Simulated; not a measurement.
Molecular dynamics on a 2×2×2 supercell (16 atoms) of LuAs (rocksalt), relaxed with r2SCAN. Forces come from PBEsol: constant energy and volume (NVE), velocities drawn at 1300 K, steps of 1 fs. Classical nuclei, no spin polarisation; a few dozen steps show the first response, not equilibrium.

```yaml
crystal:
  lattice:
    - [0.0, 5.67857006, 5.67857006]
    - [5.67857006, 0.0, 5.67857006]
    - [5.67857006, 5.67857006, 0.0]
  atoms:
    - { symbol: Lu, position: [0.0, 0.0, 0.0] }
    - { symbol: As, position: [0.25, 0.25, 0.25] }
    - { symbol: Lu, position: [0.0, 0.0, 0.5] }
    - { symbol: As, position: [0.25, 0.25, 0.75] }
    - { symbol: Lu, position: [0.0, 0.5, 0.0] }
    - { symbol: As, position: [0.25, 0.75, 0.25] }
    - { symbol: Lu, position: [0.0, 0.5, 0.5] }
    - { symbol: As, position: [0.25, 0.75, 0.75] }
    - { symbol: Lu, position: [0.5, 0.0, 0.0] }
    - { symbol: As, position: [0.75, 0.25, 0.25] }
    - { symbol: Lu, position: [0.5, 0.0, 0.5] }
    - { symbol: As, position: [0.75, 0.25, 0.75] }
    - { symbol: Lu, position: [0.5, 0.5, 0.0] }
    - { symbol: As, position: [0.75, 0.75, 0.25] }
    - { symbol: Lu, position: [0.5, 0.5, 0.5] }
    - { symbol: As, position: [0.75, 0.75, 0.75] }
kpoints:
  mp_grid: { grid: [2, 2, 2] }
hamiltonian:
  xc: pbesol
scf:
  occupations: { method: fermi_dirac, width: 0.112 }
md:
  ensemble: nve
  temperature: 1300
  timestep: 1.0
  n_steps: 40
  initial_velocities: maxwell_boltzmann
  seed: 5646
```

Command: `dft run input.yaml --threads 4 --pin off --max-ram 3686MiB --backend cpu --events-out ev --progress --plain --runs-dir out`. It ended after 7.6 min on 4 threads of Intel(R) Xeon(R) Processor @ 2.50GHz (Skylake/Cascade Lake) (shared host); peak host memory 2 GiB.

| step | t (fs) | T (K) | free energy F from step 0 (meV/atom) | kinetic energy (meV/atom) | largest force (eV/Å) |
| --- | --- | --- | --- | --- | --- |
| 0 | 0 | 1300 | 0.0 | 157.5 | 0.00 |
| 1 | 1 | 1299 | 0.1 | 157.4 | 0.07 |
| 2 | 2 | 1297 | 0.4 | 157.1 | 0.14 |
| 3 | 3 | 1293 | 0.9 | 156.7 | 0.20 |
| 4 | 4 | 1287 | 1.6 | 156.0 | 0.27 |
| 5 | 5 | 1280 | 2.4 | 155.1 | 0.34 |
| 6 | 6 | 1271 | 3.5 | 154.0 | 0.41 |
| 7 | 7 | 1261 | 4.7 | 152.8 | 0.48 |
| 8 | 8 | 1249 | 6.2 | 151.4 | 0.56 |
| 9 | 9 | 1236 | 7.8 | 149.8 | 0.63 |
| 10 | 10 | 1221 | 9.6 | 148.0 | 0.70 |
| 11 | 11 | 1205 | 11.5 | 146.0 | 0.77 |
| 12 | 12 | 1188 | 13.6 | 143.9 | 0.84 |
| 13 | 13 | 1169 | 15.9 | 141.6 | 0.92 |
| 14 | 14 | 1149 | 18.3 | 139.2 | 0.99 |
| 15 | 15 | 1128 | 20.9 | 136.7 | 1.06 |
| 16 | 16 | 1106 | 23.6 | 134.0 | 1.13 |
| 17 | 17 | 1082 | 26.4 | 131.2 | 1.20 |
| 18 | 18 | 1058 | 29.3 | 128.2 | 1.27 |
| 19 | 19 | 1033 | 32.4 | 125.2 | 1.34 |
| 20 | 20 | 1007 | 35.5 | 122.1 | 1.41 |
| 21 | 21 | 981 | 38.7 | 118.8 | 1.48 |
| 22 | 22 | 954 | 42.0 | 115.6 | 1.55 |
| 23 | 23 | 926 | 45.3 | 112.2 | 1.61 |
| 24 | 24 | 898 | 48.7 | 108.8 | 1.68 |
| 25 | 25 | 870 | 52.2 | 105.4 | 1.74 |
| 26 | 26 | 841 | 55.6 | 101.9 | 1.80 |
| 27 | 27 | 813 | 59.1 | 98.5 | 1.86 |
| 28 | 28 | 784 | 62.5 | 95.0 | 1.92 |
| 29 | 29 | 755 | 66.0 | 91.5 | 1.97 |
| 30 | 30 | 727 | 69.4 | 88.1 | 2.02 |
| 31 | 31 | 699 | 72.8 | 84.7 | 2.07 |
| 32 | 32 | 672 | 76.2 | 81.4 | 2.12 |
| 33 | 33 | 645 | 79.4 | 78.1 | 2.16 |
| 34 | 34 | 618 | 82.6 | 74.9 | 2.21 |
| 35 | 35 | 593 | 85.7 | 71.8 | 2.24 |

The temperature goes from 1300 K to 593 K in 35 fs. The atoms start on their lattice sites with kinetic energy alone, so much of it first passes into potential energy. The conserved energy stays within 0.02 meV an atom. By the last step the atoms have moved 0.16 Å in the root mean square, the drift of the whole cell taken out, 0.28 Å at most. The job's limit cut the run after 35 of 40 steps.

Positions (Å) and forces (eV/Å) at step 35:
```
Lu  -0.036  -0.065   0.101    -0.177   0.643  -0.633
As   2.805   2.754   2.649     0.207   0.853   1.294
Lu   2.882   2.708  -0.011    -0.399   1.632  -0.548
As   5.815   5.689   2.792    -1.295  -0.105   0.659
Lu   2.809  -0.033   2.848     0.539   1.066   0.551
As   5.664   2.751   5.589     0.171   0.458   0.465
Lu   5.686   2.717   2.836    -0.454   0.675  -0.319
As   8.513   5.829   5.773    -0.001  -0.695  -0.090
Lu   0.038   2.884   2.819    -0.265  -0.356  -0.153
As   3.025   5.761   5.739    -1.241  -0.967  -0.119
Lu   2.755   5.834   3.050     0.533  -0.405  -1.575
As   5.606   8.625   5.644     0.601  -1.001  -0.039
Lu   2.883   2.902   5.583    -0.308  -0.246  -0.078
As   5.666   5.618   8.492     0.201   0.262   0.230
Lu   5.670   5.620   5.637     1.096   0.236  -0.091
As   8.393   8.745   8.405     0.794  -2.050   0.445
```
